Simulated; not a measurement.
An input:

```yaml
crystal:
  lattice:
    - [-1.9625019499, 1.9625019499, 1.9625019499]
    - [1.9625019499, -1.9625019499, 1.9625019499]
    - [1.9625019499, 1.9625019499, -1.9625019499]
  atoms:
    - { symbol: Bi, position: [0.0, 0.0, 0.0] }
hamiltonian:
  xc: blyp
  pseudopotentials:
    kind: paw
    paw:
      Bi: "pseudopotentials/Bi.paw"
basis:
  ecutwfc: 420
  fft_grid_basis: typed
kpoints:
  mp_grid: { grid: [12, 12, 12], shift: [0, 0, 0] }
magnetization:
  spin_polarized: false
scf:
  occupations: { method: fermi_dirac, width: 0.1 }
  lower_state_search: "off"
output:
  stress: true
```

Output

```
Engine: dft, aarch64-unknown-linux-gnu
Pseudopotentials: kind: paw
Pseudopotential: Bi, paw, valence charge 15, recommended cutoff 420 eV (normal) 
Functional definition: BLYP
  parameter beta = 0.0042
  parameter a = 0.04918
  parameter b = 0.132
  parameter c = 0.2533
  parameter d = 0.349
  exchange = b88_x(beta = beta)
  correlation = lyp_c(a = a, b = b, c = c, d = d)
Crystal: 1 atoms, lattice volume = 30.234 Å³
Basis set: ecut = 420 eV, 603 PW (Γ), exchange–correlation on 48×48×48 points (8 copies of the dense FFT grid, shifted against one another)
Bands: 12, of which v1, the nominal top of the filled ones, is band 8 counted from 1 (7 counted from 0)
Symmetry: 48 space group operations
Space group: Im-3m (ITA 229), of the structure as read, at distance tolerance 3.1e-5 Å
k-points: 72 of 1728
Non-local potential: Bi, projectors of the file, l = 0: 2, l = 1: 2, l = 2: 2, l = 3: 2
PAW form: soft (Blöchl's): semilocal exchange-correlation on the pseudo side does not see the compensation charge
PAW frozen core: Bi, regenerated for the run's functional, and the local potential with it (the file was generated under x = pbe(κ = 0.804, μ = 0.2195149727645171), c = pbe(β = 0.06672455060314922))
PAW one-centre angular grid: Bi, 590 points (default); XC on 64 Gauss nodes
Initial density: superposition of atomic densities (neutral atoms: chi_scale 0, normalization atom), corrected by the library's trained network
Initial wavefunctions: pseudopotential atomic-orbital guess
Functional: x = b88, c = lyp
SCF iter   1: F=—  HF=-12424.983649 eV  |F-HF|=—  |Δ(HF+E_count)|=         —  Δρ=5.31e-3  dr2=7.15e-3  ethr=1.77e-3  ⟨swp⟩=5.2  Hψ=5029  notcnv=0
SCF iter   2: F=—  HF=-12424.982654 eV  |F-HF|=—  |Δ(HF+E_count)|=   9.95e-4  Δρ=3.51e-3  dr2=3.25e-3  ethr=4.77e-5  ⟨swp⟩=1.1  Hψ=1449  notcnv=0
SCF iter   3: F=—  HF=-12424.982607 eV  |F-HF|=—  |Δ(HF+E_count)|=   4.70e-5  Δρ=9.11e-4  dr2=2.23e-4  ethr=2.16e-5  ⟨swp⟩=2.1  Hψ=939  notcnv=0
SCF iter   4: F=—  HF=-12424.982564 eV  |F-HF|=—  |Δ(HF+E_count)|=   4.30e-5  Δρ=4.06e-4  dr2=5.39e-5  ethr=1.48e-6  ⟨swp⟩=2.4  Hψ=1427  notcnv=0
SCF iter   5: F=—  HF=-12424.982556 eV  |F-HF|=—  |Δ(HF+E_count)|=   7.45e-6  Δρ=5.20e-5  dr2=4.21e-7  ethr=3.59e-7  ⟨swp⟩=2.0  Hψ=1368  notcnv=0
SCF iter   6: F=-12424.982557 eV  HF=-12424.982556 eV  |F-HF|=2.11e-8  |Δ(HF+E_count)|=   2.95e-7  Δρ=1.08e-5  dr2=2.91e-8  ethr=6.67e-10  ⟨swp⟩=5.0  Hψ=2985  notcnv=0
SCF 1 converged in 6 iterations: F = -12424.982557 eV  dr2 = 2.91e-8
SCF converged after 6 iterations
Free energy (F): -12424.982557 eV
Harris-Foulkes:  -12424.982556 eV  (|F-HF|=2.11e-8)
Internal energy: -12424.964580 eV  (E = F + TS)
E sigma→0 (E₀):  -12424.973568 eV
Entropy (-TS):   -0.017977 eV (-17.977 meV/atom)
Fermi energy:    12.719250 eV
--- Per-component energies (eV) ---
  E_band       = -68.644479
  E_kinetic    = 304.082685
  E_local      = -1375.776086  (includes V_loc(G=0)·N_el)
  E_nonlocal   = 556.109833
  E_hartree    = 435.670785
  E_xc         = -149.530655
  E_vxc        = -142.183097  (∫ρ·V_xc dr)
  E_paw        = -10693.421176  (= ΣΔE_a)
  E_vpaw       = -282.223219  (= ΣTr[D̂ρ^β])
  E_aug_tail   = -0.000514  (compensation charges beyond the density's cutoff)
  E_ewald      = -1502.014569
  E_core_change = -0.084883  (= ΣΔE_core)
  E_smearing   = -0.017977  (= −TS)
  E_closure    = -0.000000  (closes the sum)
  Σ components = -12424.982557   (vs F -12424.982557, Δ=0.00e0)
--- Stress (GPa, compression-positive) ---
        6.745071       0.000000      -0.000000
       -0.000000       6.745071      -0.000000
        0.000000       0.000000       6.745071
  P = ⅓ Tr σ = 6.7451 GPa (67.451 kbar)
```

The BLYP equation of state behind this took 0.87 s of wall time on 2 threads of Arm Neoverse V1. The host was shared, so the time is rough. The program was a development build.
